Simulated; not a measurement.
Level of theory: DFT PBE, scalar-relativistic, plane waves, PAW. All cells share a 420 eV cutoff and Γ-centred k meshes spaced about 0.3 Å⁻¹ or finer (0.25 for metals, 2π included). Collinear spin where magnetic atoms keep a moment.

Temperature and zero-point effects are left out.

Two relaxed structures of CaTaO₆:

A. (no moments) Space group C2/m (No. 12), monoclinic, a = 8.058 Å, b = 5.804 Å, c = 5.836 Å, β = 120.3°. Ca has 2 O at 2.23 Å, 4 O at 2.55 Å, 8 O at 3.45–3.54 Å and 2 Ta at 3.59 Å; Ta is surrounded by 2 O at 1.87 Å, 4 O at 2.09 Å, 4 O at 2.99 Å and 2 Ca at 3.59 Å; O on a site of symmetry 1 is surrounded by 1 O at 1.40 Å, 1 Ta at 2.09 Å and 1 Ca at 2.55 Å; O on a site of symmetry m has 1 Ta at 1.87 Å and 1 Ca at 2.23 Å.

B. (ferromagnetic moments up to 0.3 μB) Space group Cm (No. 8), monoclinic, a = 12.281 Å, b = 4.283 Å, c = 5.772 Å, β = 114.7°. Ca has 1 O at 2.19 Å, 4 O at 2.38–2.43 Å, 2 O at 2.73 Å and 2 Ta at 3.64 Å; Ta is surrounded by 4 O at 1.83–2.00 Å, 2 O at 2.19 Å, 4 O at 3.19–3.24 Å and 2 Ca at 3.64 Å; O on a site of symmetry 1 is surrounded by 1 O at 1.33 Å, 1 Ta at 2.19 Å, 2 O at 2.51–2.56 Å and 1 Ca at 2.73 Å; O on a site of symmetry m is surrounded by 1 Ta at 1.92 Å and 2 Ca at 2.38 Å; O on a second site of symmetry 1 has 1 O at 1.44 Å, 1 Ta at 2.00 Å and 1 Ca at 2.43 Å; 1 more site not described.

Question: Which is lower in energy, and by how much?

Answer: A is lower, by 48 meV/atom. A has space group C2/m (No. 12), 14.7 Å³/atom and no gap on its mesh; B has space group Cm (No. 8), 17.2 Å³/atom and a gap of 1.00 eV. Counting O atoms around Ca and Ta (those within 1.25 times the shortest such distance or 1.15 times the sum of covalent radii; a plus sign parts nearer from farther groups), A has Ca 2+4, Ta 2+4 and B has Ca 5+2, Ta 4+2. A and B both hold O–O pairs. Their magnetic states differ too. The denser one is the lower, and pressure would at first widen the difference. Both come from trial cells of a structure search, whose lowest cell (C2, 13.4 Å³/atom) lies 61 meV/atom below the lower of the two.

These runs have no spin–orbit coupling, which can matter for Ta. Kohn–Sham gaps at this level usually fall short of measured ones. In C2/m an odd number of electrons in the primitive cell allows no gap without spin; a larger cell or a magnetic state could open one. Another magnetic order may lie lower. Trial moments fell under 0.15 μB along the way in C2/m; another start might hold them. A has imaginary phonons (to 131i cm⁻¹), so it is a saddle point at this level. Other cells relaxed within their symmetry can be saddle points. Some structure types and database cells were kept out of the candidates from the start, so a known form may be missing.

Wall time of the runs, where recorded: PBE single point (2 runs, 8 atoms), 37 to 45 s each on one thread; PBE cell relaxation (3 runs, 8 atoms), 2.3 to 26 min each on 1 to 4 threads; PBE phonon run, 21 min on 3 threads. They ran on Intel Xeon at 2.7 GHz. Launch command of the longest: `dft run input.yaml --threads 1 --pin off --max-ram 2560MiB --backend cpu --events-out ev --progress --plain --runs-dir out`. This isn't a like-for-like benchmark. The hosts were shared with other jobs. The program was a development build.
